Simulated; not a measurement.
Computed with DFT PBE, scalar-relativistic, plane waves, PAW. Settings: cutoff 420 eV, Γ-centred meshes spaced at most about 0.3 Å⁻¹, and about 0.25 Å⁻¹ or finer for metals (2π included), Gaussian smearing. No spin polarisation.

All energies are static (0 K, no zero-point motion).

Two relaxed structures of SiB3W:

1.

```xyz
5
Lattice="3.5463 0.0000 0.0000 -1.7732 3.0712 0.0000 0.0000 0.0000 4.7996" Properties=species:S:1:pos:R:3 pbc="T T T"
Si    0.0000    0.0000    0.0000
B     0.0000    2.0475    3.9237
B     0.0000    2.0475    0.8758
B     0.0000    0.0000    2.3998
W     1.7732    1.0237    2.3998
```

2.

```xyz
5
Lattice="4.1924 0.0000 0.0000 0.0000 4.1924 0.0000 0.0000 0.0000 4.1924" Properties=species:S:1:pos:R:3 pbc="T T T"
Si    0.0000    0.0000    0.0000
B     0.0000    2.0962    2.0962
B     2.0962    2.0962    0.0000
B     2.0962    0.0000    2.0962
W     2.0962    2.0962    2.0962
```

Question: Which is lower in energy, and by how much?

Answer: Cell 1 is lower, by 0.54 eV/atom. Cell 1 has space group P-6m2 (No. 187), 10.5 Å³/atom and no gap on its mesh; cell 2 has the antiperovskite type, space group Pm-3m (No. 221), 14.7 Å³/atom and no gap. Counting B atoms around Si and W (those within 1.25 times the shortest such distance or 1.15 times the sum of covalent radii; a plus sign parts nearer from farther groups; the shortest distance is added where it is long for a bond), cell 1 has Si 8, W 3+6 and cell 2 has Si 12 from 3.0 Å, W 6. Cell 1 holds B–B pairs (shortest 1.75 Å); in cell 2 the shortest B–B distance is 2.96 Å. The denser one is the lower, and pressure would at first widen the difference. Even the lower one lies +0.96 eV/atom against the reference forms of the elements (uncorrected), so neither is stable at this level. In cell 1, Si is surrounded by 6 B at 2.23 Å and 2 B at 2.40 Å; B on a site of symmetry 3m is surrounded by 1 B at 1.75 Å, 3 Si at 2.23 Å, 3 W at 2.55 Å and 3 B at 2.55 Å; around W lie 3 B at 2.05 Å and 6 B at 2.55 Å; 1 more site not described. In cell 2, Si has 12 B at 2.96 Å (long contacts); B is surrounded by 2 W at 2.10 Å, 4 Si at 2.96 Å and 8 B at 2.96 Å; W has 6 B at 2.10 Å. Both come from invented guesses. The lowest form computed isn't among them: it has space group P1 (No. 1), 11.4 Å³/atom and lies 0.58 eV/atom below the best shown.

These runs have no spin–orbit coupling, which can matter for W. Cells relaxed within their symmetry can be saddle points. Some candidate types were left out of the draw beforehand, so a known form may be missing.
